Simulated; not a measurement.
Method: DFT PBE, scalar-relativistic, plane waves, PAW. All cells share a 420 eV cutoff and Γ-centred k meshes spaced at most about 0.3 Å⁻¹ (about 0.25 or finer for metals, 2π included). No spin polarisation.

All energies are static (0 K, no zero-point motion).

Two relaxed structures of Zr3B:

1.

Space group Pm-3n (No. 223). a = 5.271 Å, b = 5.271 Å, c = 5.271 Å, α = 90.00°, β = 90.00°, γ = 90.00°
```csv
atom,site,symmetry,x,y,z
Zr,6c,-4m.2,0.2500,0.0000,0.5000
B,2a,m-3.,0.0000,0.0000,0.0000
```

2.

Space group P6/mmm (No. 191). a = 4.540 Å, b = 4.540 Å, c = 4.530 Å, α = 90.00°, β = 90.00°, γ = 120.00°
| atom | site | symmetry | x | y | z |
| --- | --- | --- | --- | --- | --- |
| Zr | 1b | 6/mmm | 0.0000 | 0.0000 | 0.5000 |
| Zr | 2c | -6m2 | 0.3333 | 0.6667 | 0.0000 |
| B | 1a | 6/mmm | 0.0000 | 0.0000 | 0.0000 |

Task: Which is lower in energy, and by how much?

Result: Cell 1 is lower, by 13 meV/atom. Cell 1 has the A15 type, space group Pm-3n (No. 223), 18.3 Å³/atom and no gap on its mesh; cell 2 has the Li3N type, space group P6/mmm (No. 191), 20.2 Å³/atom and no gap. Counting Zr atoms around B (those within 1.25 times the shortest such distance or 1.15 times the sum of covalent radii; a plus sign parts nearer from farther groups), cell 1 has B 12 and cell 2 has B 2+6. The denser one is the lower, and pressure would at first widen the difference. Even the lower one lies +0.25 eV/atom against the reference forms of the elements (uncorrected), so neither is stable at this level. Both come from invented guesses. The lowest form computed isn't among them: it has the anti-AlF3 type, space group R-3c (No. 167), 20.0 Å³/atom and lies 0.42 eV/atom below the best shown.

For metals, differences of a few meV/atom aren't resolved. Cells relaxed within their symmetry can be saddle points. Some types were kept out of the candidates beforehand, so the set may lack a known form.

The near-degeneracy of the two cells probably reflects two poor compromises rather than two comparably good bonding schemes. In the A15 cell, boron is too small for its twelve-fold zirconium cage, so the Zr-B contacts are stretched while the zirconium chains are strongly compressed. The Li3N-type cell instead squeezes boron between two close axial neighbours, and its zirconium honeycomb is also compressed.

Density doesn't account for the wider ordering: the anti-AlF3 form is less dense than A15 yet 0.42 eV/atom lower. Its octahedral site suits a small interstitial atom better, which suggests that good Zr-B overlap without severe Zr-Zr compression matters more than close packing.

That gap also places the anti-AlF3 form below the elements, so the positive formation energy of A15 reflects an unsuitable structure and not a lack of Zr-B affinity. This doesn't make Zr3B a stable compound, since the decisive competitor is a mixture of zirconium and the very strongly bound ZrB2, against which no energy is given.
